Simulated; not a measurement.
Computed with DFT PBE, scalar-relativistic, plane waves, PAW. All cells share a 420 eV cutoff and Γ-centred k meshes spaced at most about 0.3 Å⁻¹ (about 0.25 or finer for metals, 2π included). No spin polarisation in the final relaxations.

All energies are static (0 K, no zero-point motion). All come from trial cells, and lower structures may exist.

Task: These unrelaxed guesses for TiAl2N3 are each relaxed within their symmetry. Order them by the energy at which they end, lowest first.
A.

```
CELL_PARAMETERS angstrom
-1.65090 1.65090 7.00418
1.65090 -1.65090 7.00418
1.65090 1.65090 -7.00418
ATOMIC_POSITIONS crystal
Ti 0.00000 0.00000 0.00000
Al 0.66667 0.66667 0.00000
Al 0.33333 0.33333 0.00000
N 0.50000 0.50000 0.00000
N 0.83333 0.83333 0.00000
N 0.16667 0.16667 0.00000
```

B.

```
CELL_PARAMETERS angstrom
3.30180 0.00000 0.00000
-1.65090 2.85944 0.00000
0.00000 0.00000 8.08773
ATOMIC_POSITIONS crystal
Ti 0.00000 0.00000 0.50000
Al 0.66667 0.33333 0.83333
Al 0.33333 0.66667 0.16667
N 0.33333 0.66667 0.66667
N 0.66667 0.33333 0.33333
N 0.00000 0.00000 0.00000
```

Result: B (ends in P-3m1, 0 meV/atom), A (ends in I4/mmm, 42 meV/atom).

Cells relaxed within their symmetry can be saddle points. Some types were kept out of the candidates beforehand, so the set may lack a known form.

Of two of the runs behind this (PBE cell relaxation; inputs of 6 atoms), the shorter took 32 s of wall time and the longer 2.2 min, on one thread of Intel Xeon Platinum 8259CL (Skylake/Cascade Lake). Launch command: `dft run input.yaml --threads 1 --pin off --max-ram 2560MiB --backend cpu --events-out ev --progress --plain --runs-dir out`. The hosts were shared, so the times are rough. The program was a development build.
